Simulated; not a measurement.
**Polymorphs of Al3BAs2**

These are results of DFT PBE, scalar-relativistic, plane waves, PAW, not measurements. Settings: cutoff 420 eV, Γ-centred meshes spaced at most about 0.3 Å⁻¹, and about 0.25 Å⁻¹ or finer for metals (2π included), Gaussian smearing. No spin polarisation.

The zero of energy is the elements' standard structures at the same level; no fitted shifts are applied.

Temperature and zero-point effects are left out. The comparison covers the computed candidates alone. The reference form of As is held partly by dispersion forces, which this level lacks.

Invented guesses were relaxed alike, and ends that match in structure were merged. ΔE counts from the first row. Coordination counts As or B atoms around Al (for each partner element, those within 1.25 times its shortest distance or 1.15 times the sum of covalent radii, where it is the nearest in units of that sum or under 1.3; the shortest distance is added where it is long for a bond; a slash parts the counts of unlike sites). The ends were matched against large subsets of the Crystallography Open Database and the Materials Project, so a missing match doesn't prove that a structure is unreported.

| # | reached from | type and space group | atoms | Å³/atom | coordination | ΔE (meV/atom) | gap on mesh (eV) | in databases |
| --- | --- | --- | --- | --- | --- | --- | --- | --- |
| 1 | Li3LaBi2 type (P-3m1) | P-3m1 (No. 164) | 6 | 16.0 | Al 6 | 0 | 0.00 | no match |
| 2 | Tb2FeCo3 type (R-3m) | R-3m (No. 166) | 6 | 17.1 | Al 4 | 236 | 0.00 | no match |
| 3 | random cell | P4mm (No. 99) | 6 | 18.7 | Al 1/6 | 375 | 0.00 | no match |
| 4 | random cell | P-4m2 (No. 115) | 6 | 23.8 | Al 2/4 | 393 | 0.00 | no match |
| 5 | Ba2Si3Au type (P-6m2) | P-6m2 (No. 187) | 6 | 17.0 | Al 6 from 3.0 Å/9 | 612 | 0.00 | no match |
| 6 | LaAl3Pd2 type (P6/mmm) | P6/mmm (No. 191) | 6 | 21.0 | Al 4 | 830 | 0.00 | no match |
| 7 | random cell | P6/mmm (No. 191) | 6 | 29.6 | Al 2 | 1134 | 0.00 | no match |

The lowest: Space group P-3m1 (No. 164), trigonal, a = 3.516 Å, c = 8.952 Å. Al on a site of symmetry 3m has 3 B at 2.25 Å, 3 As at 2.77 Å and 3 Al at 2.81 Å; Al on a site of symmetry -3m is surrounded by 6 As at 2.60 Å; B has 6 Al at 2.25 Å; As is surrounded by 3 Al at 2.60 Å and 3 Al at 2.77 Å. Its energy over the elements is +0.06 eV/atom. A positive value: parting into the elements would lower its energy. An observed structure of this formula, if there is one, may be missing.

```cif
data_structure
_symmetry_space_group_name_H-M 'P-3m1'
_symmetry_Int_Tables_number 164
_cell_length_a 3.5159
_cell_length_b 3.5159
_cell_length_c 8.9523
_cell_angle_alpha 90.000
_cell_angle_beta 90.000
_cell_angle_gamma 120.000
_cell_volume 95.84
loop_
_atom_site_label
_atom_site_type_symbol
_atom_site_symmetry_multiplicity
_atom_site_Wyckoff_symbol
_atom_site_fract_x
_atom_site_fract_y
_atom_site_fract_z
_atom_site_occupancy
Al1 Al 2 d 0.33333 0.66667 0.89168 1
Al2 Al 1 b 0.00000 0.00000 0.50000 1
B1 B 1 a 0.00000 0.00000 0.00000 1
As1 As 2 d 0.33333 0.66667 0.31931 1
```

The second: Space group R-3m (No. 166), trigonal, a = 6.387 Å, c = 8.704 Å. Al is surrounded by 2 B at 2.35 Å and 2 As at 2.52 Å; B has 6 Al at 2.35 Å; As is surrounded by 1 As at 2.38 Å and 3 Al at 2.52 Å. Counting As or B atoms around Al, the first has Al 6 and the second has Al 4. The second holds As–As pairs (shortest 2.38 Å); in the first the shortest As–As distance is 3.52 Å. Cells relaxed within their symmetry can be saddle points.

```yaml
crystal:
  lattice:
    - [3.19343, 1.84373, 2.90138]
    - [-3.19343, 1.84373, 2.90138]
    - [0.00000, -3.68746, 2.90138]
  atoms:
    - { symbol: Al, position: [0.00000, 0.50000, 0.00000] }
    - { symbol: Al, position: [0.50000, 0.00000, 0.00000] }
    - { symbol: Al, position: [0.00000, 0.00000, 0.50000] }
    - { symbol: B, position: [0.00000, 0.00000, 0.00000] }
    - { symbol: As, position: [0.63646, 0.63646, 0.63646] }
    - { symbol: As, position: [0.36354, 0.36354, 0.36354] }
```

Some structure types and database cells were kept out of the candidates from the start, so a known form may be missing.
